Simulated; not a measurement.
Wanted: the native input for a run.

```yaml
Task: relaxation of the atoms
Functional: PBE
Potentials_or_basis: built-in PAW
Cutoff: "420 eV (not typed: the program's choice for these potentials)"
k_mesh: 7 × 7 × 10
Occupations: fermi-dirac, width 0.05 eV
Spin: no spin polarisation
```

Crystal: Nb2B.

```
Nb B
1.0
     4.40760    0.08815    0.00000
    -2.12746    3.77302    0.00000
     0.00000    0.00000    2.66855
Nb B
2 1
Cartesian
  0.0509 2.5447 1.3343
  2.2293 1.3164 1.3343
  0.0000 0.0000 0.0000
```

The cell was built by a generator and needn't be a form met in nature.

The cell isn't the ideal one: strained by +4 %.

These files were run (other wordings do the same):

input.yaml

```yaml
crystal:
  lattice:
    - [4.4076, 0.088152, 0.0]
    - [-2.127458, 3.773024, 0.0]
    - [0.0, 0.0, 2.66855]
  atoms:
    - { symbol: Nb, position: [0.33333, 0.66667, 0.5] }
    - { symbol: Nb, position: [0.66667, 0.33333, 0.5] }
    - { symbol: B, position: [0.0, 0.0, 0.0] }
hamiltonian:
  xc: pbe
  pseudopotentials: { kind: paw }
kpoints:
  mp_grid: { grid: [7, 7, 10] }
scf:
  occupations: { method: fermi_dirac, width: 0.05 }
output:
  forces: true
  stress: true
  eigenvalues: true
relax:
  f_tol: 0.01
  max_steps: 40
```

Potentials or basis: built-in PAW.

Command:

```sh
$ dft run input.yaml --threads 2 --pin off --max-ram 5632MiB --backend cpu --events-out ev --progress --plain --runs-dir out
```

It gave:

```yaml
Energy_gained_by_relaxing: 8.7 meV/atom
Ionic_steps: 4
Pressure_after_relaxing: 0.0 GPa
Band_gap_on_the_k_mesh: none (metal or under the smearing width)
```

Caveat: the thresholds are loose for stress.

Wall time 14 s on 2 threads of Arm Neoverse V1, on a shared host, peak memory 0.4 GiB.
